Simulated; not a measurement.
Bi2Sb: competing structures

All numbers below come from DFT PBE, scalar-relativistic, plane waves, PAW. Settings: cutoff 420 eV, Γ-centred meshes spaced at most about 0.3 Å⁻¹, and about 0.25 Å⁻¹ or finer for metals (2π included), Gaussian smearing. No spin polarisation.

Formation energies are uncorrected and refer to the elements' standard structures at the same level.

These are static total energies at zero pressure. Only the structures computed here compete, so a lower one can exist. Spin–orbit coupling, which can matter for Bi and Sb, is left out.

Invented guesses were relaxed alike, and ends that match in structure were merged. ΔE counts from the first row. Coordination counts Sb atoms around Bi (those within 1.25 times the shortest such distance or 1.15 times the sum of covalent radii; a plus sign parts nearer from farther groups). The ends were matched against large subsets of the Crystallography Open Database and the Materials Project, so a missing match doesn't prove that a structure is unreported.

| # | reached from | type and space group | atoms | Å³/atom | coordination | ΔE (meV/atom) | gap on mesh (eV) | in databases |
| --- | --- | --- | --- | --- | --- | --- | --- | --- |
| 1 | marcasite type (Pnnm) | Pnnm (No. 58) | 6 | 36.0 | Bi 3 | 0 | 0.00 | no match |
| 2 | YCd2 type (P-3m1) | P-3m1 (No. 164) | 3 | 30.2 | Bi 3+3 | 19 | 0.00 | no match |
| 3 | random cell | anti-fluorite, Fm-3m (No. 225) | 3 | 35.6 | Bi 4 | 110 | 0.00 | no match |

The lowest: Space group Pnnm (No. 58), orthorhombic, a = 6.493 Å, b = 8.060 Å, c = 4.123 Å. Sb has 6 Bi at 3.14–3.18 Å; around Bi lie 1 Bi at 3.06 Å and 3 Sb at 3.14–3.18 Å. Its energy over the elements is +0.15 eV/atom. The separate elements lie lower, so it is unstable against them. An observed structure of this formula, if there is one, may be missing.

```cif
data_structure
_symmetry_space_group_name_H-M 'Pnnm'
_symmetry_Int_Tables_number 58
_cell_length_a 6.4926
_cell_length_b 8.0595
_cell_length_c 4.1231
_cell_angle_alpha 90.000
_cell_angle_beta 90.000
_cell_angle_gamma 90.000
_cell_volume 215.75
loop_
_atom_site_label
_atom_site_type_symbol
_atom_site_symmetry_multiplicity
_atom_site_Wyckoff_symbol
_atom_site_fract_x
_atom_site_fract_y
_atom_site_fract_z
_atom_site_occupancy
Sb1 Sb 2 a 0.00000 0.00000 0.00000 1
Bi1 Bi 4 g 0.17161 0.37016 0.00000 1
```

The second: Space group P-3m1 (No. 164), trigonal, a = 5.529 Å, c = 3.422 Å. Around Sb lie 6 Bi at 3.34 Å, 2 Sb at 3.42 Å and 6 Bi at 4.02 Å; around Bi lie 3 Sb at 3.34 Å, 5 Bi at 3.42–3.51 Å, 3 Bi at 3.75 Å and 3 Sb at 4.02 Å. Counting Sb atoms around Bi, the first has Bi 3 and the second has Bi 3+3. Cells relaxed within their symmetry can be saddle points. Some candidate types were left out of the draw beforehand, so a known form may be missing.
